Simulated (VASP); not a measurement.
A run of VASP 6.6.1:

INCAR

```
PREC = Accurate
ENCUT = 520
EDIFF = 1E-7
ISMEAR = 0
SIGMA = 0.03
LREAL = False
LASPH = True
NELM = 60
ALGO = Fast
ISIF = 2
LWAVE = False
LCHARG = True
LDIPOL = True
IDIPOL = 3
DIPOL = 0.5 0.5 0.500
GGA = PE
LVHAR = True
LVACPOTAV = True
KPAR = 8
```

Contents of KPOINTS:

```
regular mesh
0
Gamma
  8 8 1
```

Contents of POSCAR:

```
Si5Br                                   
1.0
    3.8668983000      0.0000000000      0.0000000000
   -1.9334491000      3.3488322000      0.0000000000
    0.0000000000      0.0000000000     31.9185258000
  Si              Br            
    10     2
Direct
     0.0000000000000000    0.0000000000000000    0.2900703692562592
     0.6666669999999968    0.3333330000000032    0.3142175012552922
     0.6666669999999968    0.3333330000000032    0.3885418612632650
     0.3333330000000032    0.6666669999999968    0.4133523573137020
     0.3333330000000032    0.6666669999999968    0.4875969120033862
     0.0000000000000000    1.0000000000000000    0.5124062379966117
     1.0000000000000000    0.0000000000000000    0.5866476426862979
     0.6666669999999968    0.3333330000000032    0.6114581387367348
     0.6666669999999968    0.3333330000000032    0.6857824987447078
     0.3333330000000032    0.6666669999999968    0.7099296307437409
     0.3333330000000032    0.6666669999999968    0.7802139747164231
     0.0000000000000000    0.0000000000000000    0.2197860252835771
```

Potentials or basis: VASP PAW PBE potentials, release 64 (Si, Br).

Launch:

```bash
$ cat potpaw_PBE.64/Si/POTCAR potpaw_PBE.64/Br/POTCAR > POTCAR
$ mpirun -np 8 vasp_std > vasp.out
```

Hardware: 8 MPI ranks on Intel(R) Xeon(R) Platinum 8559C (Emerald Rapids) (shared host).

Task: Estimate the wall time of this run.

Result: It took 86 s on 8 MPI ranks on Intel(R) Xeon(R) Platinum 8559C (Emerald Rapids), on a shared host, peak memory 0.54 GiB a rank. Counts: scf iterations 26, k points 10.
